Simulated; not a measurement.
Two free-standing sheets computed with an electronic-structure code: CrTe2 (2H monolayer, relaxed with r2SCAN, a = 3.486 Å); Sc2CCl2 (MXene monolayer, relaxed with r2SCAN, a = 3.438 Å). Levels count from the vacuum; they are Kohn-Sham or hybrid levels of free sheets, without interface dipoles, strain from stacking or quasiparticle shifts. No spin polarisation and no zero-point or thermal terms; whether a cell exists isn't addressed.

```json
{"level": "PBE", "CrTe2 valence top (eV)": "-4.87", "CrTe2 conduction bottom (eV)": "-4.35", "Sc2CCl2 valence top (eV)": "-5.94", "Sc2CCl2 conduction bottom (eV)": "-5.06"}
{"level": "r2SCAN", "CrTe2 valence top (eV)": "-4.98", "CrTe2 conduction bottom (eV)": "-4.42", "Sc2CCl2 valence top (eV)": "-6.16", "Sc2CCl2 conduction bottom (eV)": "-4.98"}
{"level": "HSE06", "CrTe2 valence top (eV)": "-5.18", "CrTe2 conduction bottom (eV)": "-4.26", "Sc2CCl2 valence top (eV)": "-6.42", "Sc2CCl2 conduction bottom (eV)": "-4.71"}
{"level": "PBE0", "CrTe2 valence top (eV)": "-5.52", "CrTe2 conduction bottom (eV)": "-3.93", "Sc2CCl2 valence top (eV)": "-6.78", "Sc2CCl2 conduction bottom (eV)": "-4.37"}
```

(1) Work out the band offsets of the pair with HSE06.

(2) Which type of alignment is that, and where do carriers collect?

(3) What is the lattice mismatch?

(4) Do the edges of CrTe2 straddle the water redox levels at pH 0, −4.44 and −5.67 eV?

Results:

(1) Valence offset: -5.18 − (-6.42) = 1.24 eV, with CrTe2 on top. Conduction offset: |-4.26 − (-4.71)| = 0.45 eV, with Sc2CCl2 lower.

(2) Type II: holes collect in CrTe2 and electrons in Sc2CCl2, across an interlayer gap of -4.71 − (-5.18) = 0.47 eV. The levels disagree: PBE type III, r2SCAN type II, HSE06 type II, PBE0 type II.

(3) (3.438 − 3.486)/3.486 = -1.4 %, small enough for a commensurate stack with little strain.

(4) The conduction bottom, -4.26 eV, lies 0.18 eV above H⁺/H₂, and the valence top, -5.18 eV, 0.49 eV above O₂/H₂O: no.

No spin-orbit coupling is included; it can move band edges with weight on the heavy atoms by tenths of an eV.

The meshes of the hybrids are coarse, so their gaps aren't converged to the digits shown.

For some runs the program warns that the potential is rough where the density is thin, which bears on empty states near the vacuum.

Run times: 12 timed runs behind this (inputs of 3 to 5 atoms) needed 6.1 s to 2.4 min of wall time each (median 31 s), on 2 to 4 threads of AMD EPYC 7R13 (Zen 3) or Arm Neoverse V1, plus one NVIDIA H100 GPU for 4 of the runs. Of these: PBE band structure (2 runs), 6.1 to 10 s each on 2 to 4 threads; HSE06 single point (2 runs), 47 s to 2.4 min each on 2 to 4 threads, plus one NVIDIA H100 GPU for one of the runs. Launch command of the longest: `dft run input.yaml --threads 4 --pin off --max-ram 5529MiB --backend cpu --events-out ev --progress --plain --runs-dir out`. The times give a sense of scale, and aren't a controlled comparison. The hosts were shared, so the times are rough. The program was a development build.
